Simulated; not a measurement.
**Kick test of a cell of BaZr2O3**

It was reached by relaxing an invented guess, and it needn't be the stable form of this composition.

These are results of an electronic-structure code, DFT PBE, scalar-relativistic, plane waves, PAW, not measurements. Cutoff 420 eV; k points 8×8×8 on the computed 6-atom cell (Γ-centred); Gaussian smearing, width 0.10 eV; no spin polarisation.

The cell below (6 atoms, space group Cmmm (No. 65)) is relaxed within its symmetry.

```cif
data_structure
_symmetry_space_group_name_H-M 'P 1'
_symmetry_Int_Tables_number 1
_cell_length_a 6.8160
_cell_length_b 6.8160
_cell_length_c 3.7088
_cell_angle_alpha 90.000
_cell_angle_beta 90.000
_cell_angle_gamma 142.946
_cell_volume 103.82
loop_
_atom_site_label
_atom_site_type_symbol
_atom_site_fract_x
_atom_site_fract_y
_atom_site_fract_z
_atom_site_occupancy
Ba1 Ba 0.00000 0.00000 0.50000 1
Zr1 Zr 0.66468 0.33532 0.00000 1
Zr2 Zr 0.33532 0.66468 0.00000 1
O1 O 0.16698 0.83302 0.00000 1
O2 O 0.83302 0.16698 0.00000 1
O3 O 0.50000 0.50000 0.00000 1
```

For the test a repeat of it with 12 atoms (edges 4.33, 6.82, 7.42 Å) was strained at random (σ = 1.5 % a component), the atoms were moved at random (σ = 0.15 Å), and all was relaxed again on a coarse 6×6×4 mesh (in the run’s order of axes) with 0.20 eV smearing, with no symmetry imposed.

**Question.** Is the structure stable against such a distortion?

**Answer.** It doesn't return. The energy falls by 23 meV/atom on that mesh, the volume changes by 3.3 %, and the end has space group Cmcm (No. 63) at a loose tolerance. Relaxed again on an 8×8×4 mesh with 0.10 eV smearing, the new structure lies 25 meV/atom below the first (mesh in the axes of the run's cell; the cell below is made exact in the group named). Space group Cmcm (No. 63), orthorhombic, a = 4.296 Å, b = 12.451 Å, c = 8.015 Å. Ba has 8 O at 2.88–2.95 Å, 8 Zr at 3.56–3.68 Å, 2 Ba at 4.05 Å and 2 Zr at 4.21 Å; around Zr lie 4 O at 2.09–2.18 Å, 3 Zr at 3.12–3.21 Å, 4 Ba at 3.56–3.68 Å, 2 O at 3.99 Å, 1 O at 4.15 Å, 3 Zr at 4.19–4.30 Å, 1 Ba at 4.21 Å and 1 O at 4.38 Å; O on a site of symmetry m is surrounded by 3 Zr at 2.15–2.18 Å and 2 Ba at 2.88–2.95 Å; O on a site of symmetry 2/m has 2 Zr at 2.09 Å and 4 Ba at 2.95 Å.

```yaml
crystal:
  lattice:
    - [2.14824, -6.22533, 0.00000]
    - [2.14824, 6.22533, 0.00000]
    - [0.00000, 0.00000, 8.01523]
  atoms:
    - { symbol: Ba, position: [0.47744, 0.52256, 0.75000] }
    - { symbol: Ba, position: [0.52256, 0.47744, 0.25000] }
    - { symbol: Zr, position: [0.16497, 0.83503, 0.54991] }
    - { symbol: Zr, position: [0.16497, 0.83503, 0.95009] }
    - { symbol: Zr, position: [0.83503, 0.16497, 0.45009] }
    - { symbol: Zr, position: [0.83503, 0.16497, 0.04991] }
    - { symbol: O, position: [0.66760, 0.33240, 0.53070] }
    - { symbol: O, position: [0.66760, 0.33240, 0.96930] }
    - { symbol: O, position: [0.33240, 0.66760, 0.46930] }
    - { symbol: O, position: [0.33240, 0.66760, 0.03070] }
    - { symbol: O, position: [0.00000, 0.00000, 0.50000] }
    - { symbol: O, position: [0.00000, 0.00000, 0.00000] }
```

Wall times, where recorded: PBE single point (12 atoms), 8.4 s on 4 threads; PBE cell relaxation (3 runs, 6 to 12 atoms), 68 s to 6.1 min each on 1 to 4 threads. They ran on Arm Neoverse V2. Launch command of the longest: `dft run input.yaml --threads 4 --pin off --max-ram 10240MiB --backend cpu --events-out ev --progress --plain --runs-dir out`. This isn't a like-for-like benchmark. The hosts were shared, so the times are rough. The program was a development build.
